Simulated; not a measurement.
This run works on a generated trial structure, not on a known crystal.

Input and command of a plane-wave DFT calculation:

```yaml
crystal:
  lattice:
    - [4.2931552439, 0.0, 0.0]
    - [-2.146577622, 3.7179815036, 0.0]
    - [0.0, 0.0, 21.1943379858]
  atoms:
    - { symbol: Sn, position: [0.0, 0.0, 0.5] }
    - { symbol: Ge, position: [0.3333333333, 0.6666666667, 0.8372326413] }
    - { symbol: Ge, position: [0.6666666667, 0.3333333333, 0.6745590226] }
    - { symbol: Ge, position: [0.3333333333, 0.6666666667, 0.3254409774] }
    - { symbol: Ge, position: [0.6666666667, 0.3333333333, 0.1627673587] }
    - { symbol: Ge, position: [0.0, 0.0, 0.0] }
    - { symbol: Te, position: [0.0, 0.0, 0.7558120918] }
    - { symbol: Te, position: [0.3333333333, 0.6666666667, 0.5938714152] }
    - { symbol: Te, position: [0.6666666667, 0.3333333333, 0.4061285848] }
    - { symbol: Te, position: [0.0, 0.0, 0.2441879082] }
    - { symbol: Te, position: [0.3333333333, 0.6666666667, 0.0813909272] }
    - { symbol: Te, position: [0.6666666667, 0.3333333333, 0.9186090728] }
basis:
  ecutwfc: 420
kpoints:
  mp_grid: { grid: [12, 12, 2] }
hamiltonian:
  xc: pbe
scf:
  occupations: { method: gaussian, width: 0.01 }
output:
  forces: true
  stress: true
  eigenvalues: true
  write_density: true
  write_potential: true
  elf: true
  volumetric_format: npy
relax:
  adjacent_minimum: "off"
  f_tol: 0.01
  max_steps: 80
  cell: { stress_tol: 0.05 }
```

```bash
dft run input.yaml --threads 1 --pin off --max-ram 2560MiB --backend cpu --events-out ev --progress --plain --runs-dir out
```

Processor: Intel(R) Xeon(R) Processor @ 2.50GHz (Skylake/Cascade Lake), 1 thread, on a host shared with other jobs.

How long does it run, and how much memory does it take?

About 13 min, peak memory 1.2 GiB. It solves 108 bands at 38 k points (after reduction by symmetry) with about 6533 plane waves (on the last cell), in 27 SCF iterations over 4 ionic steps.
